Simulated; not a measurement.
**SnGe: modes against the lattice constant**

Computed with an electronic-structure code, DFT PBE, scalar-relativistic, plane waves, PAW. Plane waves to 420 eV; Γ-centred k mesh 12×12×12; Fermi-Dirac smearing of 0.15 eV. No spin polarisation. Phonons by linear response, acoustic sum rule imposed.

The cell is fixed (symmetry leaves no force on the atoms) and stands under 1.4 GPa:
```
CELL_PARAMETERS angstrom
0.00000 2.88110 2.88110
2.88110 0.00000 2.88110
2.88110 2.88110 0.00000
ATOMIC_POSITIONS crystal
Sn 0.00000 0.00000 0.00000
Ge 0.50000 0.50000 0.50000
```

The cell is the ideal cubic rocksalt prototype; this isn't the usual structure of the compound. In a metal, frequencies and elastic constants depend on the k mesh and the smearing, soft modes and shear constants most.

How do the optical zone-centre modes (counted from the lowest optical one, degenerate ones once; i marks imaginary ones) of this metal change over a = 5.762 and 5.836 Å?

Results:

```csv
a (Å),5.762,5.836
pressure (GPa),1.4,-0.8
mode 1 (cm⁻¹),131,120
```

Cost: 2 runs of about 2.7 core-minutes in all, on Arm Neoverse N1 (shared hosts).